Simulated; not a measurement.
# Zn started at a second open point in zincblende BeSe, 65 atoms, charge +2

Method: DFT, PBEsol, PAW, plane waves.

Command:

```sh
dft run in.yaml --threads 8 --pin off --max-ram 118750MiB --runs-dir r --events-out ev --progress --plain --backend cuda --devices 0,
```

The input less its lattice and atoms:

```yaml
crystal:
  symmetry: { detect: false }
kpoints:
  mp_grid: { grid: [1, 1, 1], shift: [0.25, 0.25, 0.25] }
hamiltonian:
  xc: pbesol
total_charge: 2
scf:
  occupations: { method: fermi_dirac, width: 0.01 }
relax:
  f_tol: 0.03
  max_steps: 80
  escape_saddle: false
  adjacent_minimum: "off"
output:
  forces: true
  eigenvalues: true
  populations: true
  charged_corrections: { epsilon: 7 }
```

Start:

```xyz
65
Lattice="10.2576 0.0000 0.0000 0.0000 10.2576 0.0000 0.0000 0.0000 10.2576" Properties=species:S:1:pos:R:3 pbc="T T T"
Be   10.2521    0.0275   10.2446
Be   10.2353   10.2421    5.1260
Be   10.2503    5.1500    0.0158
Be    0.0028    5.1356    5.1207
Be    5.1458    0.0033    0.0116
Be    5.1261   10.2531    5.1287
Be    5.1264    5.1128    0.0048
Be    5.1279    5.1264    5.1099
Be    2.5932    2.5231   10.2489
Be    2.5361    2.5444    5.1409
Be    2.5765    7.7063   10.2507
Be    2.5544    7.6988    5.1269
Be    7.7188    2.5436    0.0145
Be    7.6976    2.5950    5.1401
Be    7.6819    7.6989   10.2318
Be    7.7070    7.6700    5.1317
Be    2.5269    0.0125    2.5639
Be    2.5573    0.0076    7.7171
Be    2.5715    5.1450    2.5471
Be    2.5529    5.0978    7.6794
Be    7.6826   10.2447    2.5455
Be    7.6935    0.0231    7.7184
Be    7.7176    5.1538    2.5766
Be    7.7601    5.1480    7.7163
Be    0.0128    2.5963    2.5756
Be    0.0165    2.5616    7.7085
Be   10.2456    7.7083    2.5773
Be    0.0078    7.6775    7.6992
Be    5.0938    2.5680    2.5550
Be    5.1356    2.5883    7.6859
Be    5.1310    7.7144    2.5602
Be    5.1313    7.6839    7.6572
Se    1.2661    1.2649    1.2740
Se    1.2807    1.2964    6.3903
Se    1.2762    6.3935    1.3180
Se    1.3150    6.3777    6.4083
Se    6.4140    1.2854    1.3150
Se    6.3964    1.3042    6.4118
Se    6.4224    6.3898    1.2784
Se    6.3976    6.4457    6.4093
Se    3.8512    3.8664    1.3019
Se    3.8550    3.8621    6.4169
Se    3.8808    8.9686    1.2764
Se    3.8580    8.9605    6.4285
Se    8.9754    3.8741    1.2862
Se    9.0007    3.9035    6.4488
Se    8.9648    8.9817    1.3300
Se    9.0125    8.9455    6.3940
Se    3.8470    1.2777    3.8422
Se    3.8460    1.3476    8.9789
Se    3.8806    6.4053    3.8857
Se    3.8017    6.4003    8.9752
Se    8.9794    1.2984    3.8235
Se    9.0186    1.3015    8.9524
Se    9.0178    6.4060    3.8686
Se    8.9892    6.4102    8.9489
Se    1.2848    3.8456    3.8357
Se    1.2988    3.8306    8.9713
Se    1.2583    8.9770    3.8401
Se    1.2425    8.9540    8.9910
Se    6.4082    3.8545    3.8494
Se    6.4342    3.8804    8.9685
Se    6.4019    8.9887    3.8644
Se    6.4232    8.9633    8.9786
Zn    5.1368    5.1164    7.6886
```

Steps:

| step | energy less the first (eV) | largest force component (eV/Å) |
| --- | --- | --- |
| start | 0.000 | 1.590 |
| 1 | -1.381 | 0.335 |
| 2 | -1.451 | 0.282 |
| 3 | -1.490 | 0.091 |
| 4 | -1.493 | 0.044 |
| 5 | -1.494 | 0.018 |

A structure on the way, about -1.45 eV from the start:

```
Be Se Zn
1.0
    10.25764    0.00000    0.00000
     0.00000   10.25764    0.00000
     0.00000    0.00000   10.25764
Be Se Zn
32 32 1
Direct
  0.00051 0.99945 0.00066
  0.99896 0.99890 0.49790
  0.00197 0.50042 0.00039
  0.00027 0.50025 0.50027
  0.50051 0.00130 0.00080
  0.50031 0.00076 0.49998
  0.50083 0.50085 0.01388
  0.49844 0.50000 0.49005
  0.24992 0.24970 0.00093
  0.23162 0.23161 0.48185
  0.24084 0.76050 0.01026
  0.24974 0.75098 0.49956
  0.76205 0.23950 0.01152
  0.75080 0.24998 0.50018
  0.75104 0.75123 0.00106
  0.76104 0.76119 0.49014
  0.24838 0.99848 0.24831
  0.24986 0.00096 0.75042
  0.24998 0.50006 0.25025
  0.24119 0.49890 0.74888
  0.75062 0.00003 0.25049
  0.75089 0.00160 0.75014
  0.75049 0.50036 0.25152
  0.76387 0.50170 0.75074
  0.99894 0.24777 0.24911
  0.00066 0.25080 0.75024
  0.00014 0.75014 0.24988
  0.00178 0.75085 0.74978
  0.50035 0.25043 0.25090
  0.49923 0.24085 0.74923
  0.50030 0.75064 0.25122
  0.49995 0.76492 0.75099
  0.12547 0.12499 0.12490
  0.12195 0.12242 0.62633
  0.12580 0.62504 0.12620
  0.12563 0.62625 0.62437
  0.62523 0.12522 0.12680
  0.62624 0.12555 0.62469
  0.62794 0.62797 0.12825
  0.63088 0.63356 0.62469
  0.37440 0.37380 0.12702
  0.36285 0.36345 0.61257
  0.37745 0.87624 0.12618
  0.37398 0.87790 0.62386
  0.87691 0.37740 0.12674
  0.87663 0.37463 0.62451
  0.87587 0.87600 0.12611
  0.87665 0.87681 0.62719
  0.37610 0.12228 0.37214
  0.37487 0.12547 0.87659
  0.37394 0.62672 0.37466
  0.37476 0.63117 0.88098
  0.87489 0.12527 0.37554
  0.87735 0.12517 0.87510
  0.87636 0.62496 0.37533
  0.87867 0.62828 0.87778
  0.12197 0.37608 0.37232
  0.12575 0.37440 0.87621
  0.12519 0.87494 0.37480
  0.12569 0.87660 0.87492
  0.62615 0.37502 0.37582
  0.63252 0.37448 0.88273
  0.62505 0.87667 0.37524
  0.62814 0.87879 0.87773
  0.49581 0.49316 0.74419
```

End:

```
Be Se Zn
1.0
    10.25764    0.00000    0.00000
     0.00000   10.25764    0.00000
     0.00000    0.00000   10.25764
Be Se Zn
32 32 1
Direct
  0.00030 0.00020 0.00100
  0.99958 0.99954 0.49849
  0.00063 0.50032 0.00029
  0.00006 0.50011 0.50014
  0.50041 0.00053 0.00030
  0.50016 0.00006 0.50014
  0.50107 0.50096 0.01124
  0.49967 0.49979 0.48929
  0.24975 0.24966 0.00078
  0.23600 0.23594 0.48585
  0.23872 0.76162 0.01148
  0.24968 0.75092 0.49958
  0.76184 0.23851 0.01165
  0.75090 0.24968 0.49962
  0.75141 0.75134 0.00129
  0.76178 0.76168 0.48845
  0.24863 0.99955 0.24942
  0.25027 0.00006 0.75002
  0.25025 0.50011 0.24990
  0.23948 0.49969 0.74957
  0.75112 0.00023 0.25013
  0.75039 0.00053 0.75027
  0.75040 0.50030 0.25049
  0.76136 0.50099 0.75097
  0.99960 0.24858 0.24949
  0.00009 0.25024 0.75005
  0.00028 0.75111 0.25011
  0.00059 0.75038 0.75022
  0.50017 0.25024 0.24998
  0.49974 0.23940 0.74966
  0.50037 0.75039 0.25046
  0.50108 0.76138 0.75080
  0.12547 0.12548 0.12527
  0.12347 0.12352 0.62606
  0.12440 0.62499 0.12684
  0.12452 0.62666 0.62426
  0.62495 0.12441 0.12685
  0.62661 0.12458 0.62434
  0.62724 0.62725 0.12722
  0.63264 0.63277 0.62013
  0.37470 0.37470 0.12647
  0.36646 0.36656 0.61639
  0.37654 0.87663 0.12650
  0.37465 0.87664 0.62455
  0.87665 0.37658 0.12653
  0.87652 0.37472 0.62460
  0.87599 0.87603 0.12589
  0.87663 0.87667 0.62643
  0.37618 0.12350 0.37334
  0.37441 0.12454 0.87655
  0.37433 0.62671 0.37439
  0.37033 0.63258 0.88241
  0.87538 0.12549 0.37539
  0.87700 0.12436 0.87482
  0.87701 0.62496 0.37422
  0.87731 0.62726 0.87713
  0.12348 0.37621 0.37337
  0.12456 0.37443 0.87651
  0.12546 0.87543 0.37531
  0.12438 0.87699 0.87482
  0.62659 0.37446 0.37450
  0.63263 0.37034 0.88259
  0.62496 0.87700 0.37427
  0.62724 0.87730 0.87716
  0.49817 0.49801 0.74778
```

Self-consistency was reached.

Time: 10 s of wall time on one NVIDIA GB300 with 8 processor threads, on a host shared with other runs; peak host memory 1.9 GiB.

(1) How much energy did the relaxation gain, and which atom moved most?

The one k point has no symmetry partners, which can distort the end along one axis.

Answers

(1) 1.49 eV in 5 steps, from a start with small random displacements (neighbours that lie too close to an added atom are first pushed off); atom 10 (Be) moved 0.23 Å, the median atom 0.04 Å (drift of the whole cell removed).
